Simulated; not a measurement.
Computed with an electronic-structure code, DFT PBE, scalar-relativistic, plane waves, PAW, and for the lanthanide a 4f-in-core norm-conserving potential. Settings: cutoff 690 eV, Γ-centred meshes spaced at most about 0.3 Å⁻¹, and about 0.25 Å⁻¹ or finer for metals (2π included), Gaussian smearing. No spin polarisation.

These are static total energies at zero pressure.

Two forms of HoGe₄Bi were relaxed alike.

A. Space group F-43m (No. 216), cubic, a = 8.049 Å. Around Ho lie 12 Ge at 3.34 Å and 4 Bi at 3.49 Å; around Ge lie 6 Ge at 2.84–2.85 Å, 3 Bi at 3.34 Å and 3 Ho at 3.34 Å; Bi has 12 Ge at 3.34 Å and 4 Ho at 3.49 Å.

B. Space group P6/mmm (No. 191), hexagonal, a = 4.987 Å, c = 6.182 Å. Ho has 2 Bi at 3.09 Å and 12 Ge at 3.26 Å; Ge has 5 Ge at 2.88–3.14 Å, 3 Ho at 3.26 Å and 3 Bi at 3.28 Å; around Bi lie 2 Ho at 3.09 Å and 12 Ge at 3.28 Å.

Question: Which is lower in energy, and by how much?

Answer: A is lower, by 37 meV/atom. A has space group F-43m (No. 216), 21.7 Å³/atom and no gap on its mesh; B has space group P6/mmm (No. 191), 22.2 Å³/atom and no gap. Both come from invented guesses. The lowest form computed isn't among them: it has space group Cmmm (No. 65), 22.1 Å³/atom and lies 14 meV/atom below the best shown.

These runs have no spin–orbit coupling, which can matter for Bi. Cells relaxed within their symmetry can be saddle points. Some candidate types were left out of the draw beforehand, so a known form may be missing.

The lanthanide is trivalent by construction, without f bands, f moments or other valences.
